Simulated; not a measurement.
Theory: DFT PBE, scalar-relativistic, plane waves, PAW. Cutoff 420 eV, Γ-centred meshes of about 0.25 Å⁻¹ or finer for metals and 0.3 Å⁻¹ for insulators (2π included), Gaussian smearing. Collinear spin where magnetic atoms keep a moment.

These are static total energies at zero pressure.

Two forms of Li₂RuBr₃ were relaxed alike.

A. (ferromagnetic moments up to 2.5 μB)

```
Li Ru Br
1.0
     3.81454    0.00000    0.00000
    -1.90727    3.30349    0.00000
     0.00000    0.00000    9.97730
Li Ru Br
2 1 3
Cartesian
  1.9073 1.1012 6.5873
  0.0000 2.2023 3.3900
  0.0000 0.0000 0.0000
  1.9073 1.1012 1.7623
  0.0000 2.2023 8.2150
  0.0000 0.0000 4.9887
```

B. (ferromagnetic moments up to 1.8 μB)

```
Li Ru Br
1.0
     3.71061    0.00000    0.00000
     0.00000    3.71061    0.00000
     0.00000    0.00000   10.85337
Li Ru Br
2 1 3
Cartesian
  1.8553 0.0000 6.5588
  0.0000 1.8553 4.2946
  1.8553 1.8553 0.0000
  1.8553 0.0000 3.9213
  0.0000 1.8553 6.9320
  0.0000 0.0000 0.0000
```

Task: Which would you expect to be lower, and how large is the difference?

Result: A is lower, by 49 meV/atom. A has space group P-3m1 (No. 164), 21.0 Å³/atom and no gap on its mesh; B has space group P-4m2 (No. 115), 24.9 Å³/atom and no gap. Counting Br atoms around Li and Ru (those within 1.25 times the shortest such distance or 1.15 times the sum of covalent radii), A has Li 6, Ru 6 and B has Li 5, Ru 4. Both come from trial cells of a structure search.

No dispersion correction is applied, so the spacing and binding between layers, chains or molecules are poorly described (P-4m2), and this can change margins and order among such cells. Another magnetic order may lie lower. Cells relaxed within their symmetry can be saddle points.

Time and hardware: of two of the runs behind this (PBE cell relaxation; inputs of 6 atoms), the shorter took 45 s of wall time and the longer 84 s, on one thread of AMD EPYC 9R45 (Zen 5). Launch command: `dft run input.yaml --threads 1 --pin off --max-ram 2560MiB --backend cpu --events-out ev --progress --plain --runs-dir out`. The hosts were shared with other jobs. The program was a development build.
